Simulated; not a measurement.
## BeS: stable or not

The cell was found from a structure generator's guess, not taken from experiment.

Method: DFT PBE, scalar-relativistic, plane waves, PAW. Settings of the last relaxation (8-atom cell): 420 eV, 4×6×4 k points, Gaussian smearing of 0.02 eV, no spin polarisation.

```
Be S
1.0
     6.20942    0.00000    0.00000
     0.00000    3.49529    0.00000
     0.00000    0.00000    5.95671
Be S
4 4
Direct
  0.85295 0.75000 0.40981
  0.64705 0.25000 0.90981
  0.35295 0.75000 0.09019
  0.14705 0.25000 0.59019
  0.80019 0.25000 0.59797
  0.69981 0.75000 0.09797
  0.30019 0.25000 0.90203
  0.19981 0.75000 0.40203
```

Formation energies are uncorrected and refer to the elements' standard structures at the same level.

Question: These tests were run: energy against the elements; random kick, then relaxation without symmetry; phonons on a 1×2×1 q mesh. What do they show?

Answer:

```json
{"test": "energy against the elements", "result": "−0.972 eV/atom"}
{"test": "random kick, then relaxation without symmetry", "result": "returns"}
{"test": "phonons on a 1×2×1 q mesh", "result": "no imaginary mode on the mesh"}
```

It fails none of these tests. Other phases of the system weren't compared here, so this isn't yet thermodynamic stability.

Kohn–Sham gaps at this level usually fall short of measured ones. The reference form of S is held partly by dispersion forces, which this level lacks. A band path finds a smaller gap than this mesh does: 3.97 eV. The kick test ran on a coarse mesh. The run for the phonons used a 4×6×4 k mesh.

Wall times, where recorded: PBE single point (8 atoms), 4.7 s; PBE cell relaxation (2 runs, 8 atoms), 38 to 40 s each; PBE phonon run, 5.1 min. They ran on one thread of Arm Neoverse V1. Launch command: `dft run input.yaml --threads 1 --pin off --max-ram 2560MiB --backend cpu --events-out ev --progress --plain --runs-dir out`. Each time covers all that its run computed. The hosts were shared, and the program was a development build.
